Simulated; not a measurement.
Computed with an electronic-structure code, DFT PBE, scalar-relativistic, plane waves, PAW. All cells share a 420 eV cutoff and Γ-centred k meshes spaced at most about 0.3 Å⁻¹ (about 0.25 or finer for metals, 2π included). No spin polarisation.

Each guess is relaxed in cell and atoms at zero pressure, on a coarse mesh first where it starts far from rest and then on a converged one. The steps can't lower the symmetry of the start, but it can rise. Energies are static (0 K, no zero-point motion).

Two unrelaxed guesses for TaAl5:

A.

```xyz
6
Lattice="5.1443 0.0000 0.0000 -2.5722 4.4551 0.0000 0.0000 0.0000 4.2063" Properties=species:S:1:pos:R:3 pbc="T T T"
Ta    0.0000    0.0000    0.0000
Al    0.0000    2.9701    0.0000
Al    2.5722    1.4850    0.0000
Al    2.5722    0.0000    2.1032
Al    1.2861    2.2276    2.1032
Al   -1.2861    2.2276    2.1032
```

B.

```xyz
6
Lattice="4.5485 0.0000 0.0000 0.0000 4.5485 0.0000 0.0000 0.0000 5.2514" Properties=species:S:1:pos:R:3 pbc="T T T"
Ta    0.0000    0.0000    2.6257
Al    3.1884    3.1884    2.6257
Al    1.3601    1.3601    2.6257
Al    1.3601    3.1884    2.6257
Al    3.1884    1.3601    2.6257
Al    0.0000    0.0000    0.0000
```

Question: Which guess leads to the lower structure, and by how much?

Answer: A ends lower, by 0.83 eV/atom. A: P6/mmm at 16.1 Å³/atom → P6/mmm (CaCu5 type) at 16.8 Å³/atom; B: P4/mmm at 18.1 Å³/atom → P4/mmm at 34.3 Å³/atom. Counting all near atoms (those within 1.25 times the shortest distance at each site; a plus sign parts nearer from farther groups; a slash parts the counts of unlike sites), the end of A has Ta 6+12, Al 8/6+6 and the end of B has Ta 6, Al 2/3. End of A. Conventional cell: a = 5.116 Å, c = 4.453 Å. Ta is surrounded by 6 Al at 2.95 Å and 12 Al at 3.39 Å; Al on a site of symmetry -6m2 is surrounded by 6 Al at 2.67 Å, 3 Al at 2.95 Å and 3 Ta at 2.95 Å; Al on a site of symmetry mmm is surrounded by 8 Al at 2.56–2.67 Å and 4 Ta at 3.39 Å. End of B. Conventional cell: a = 6.310 Å, c = 5.165 Å. Around Ta lie 6 Al at 2.53–2.58 Å; Al on a site of symmetry m2m is surrounded by 1 Ta at 2.53 Å and 2 Al at 2.73 Å; Al on a site of symmetry 4/mmm has 2 Ta at 2.58 Å.

Ends held by symmetry can be saddle points. Neither end is the lowest form computed: that has space group F-43m (No. 216) and lies 0.35 eV/atom below the better end. Even the lowest of the cells shown lies +0.28 eV/atom against the elements. These runs have no spin–orbit coupling, which can matter for Ta. Some candidate types were left out of the draw beforehand, so a known form may be missing.
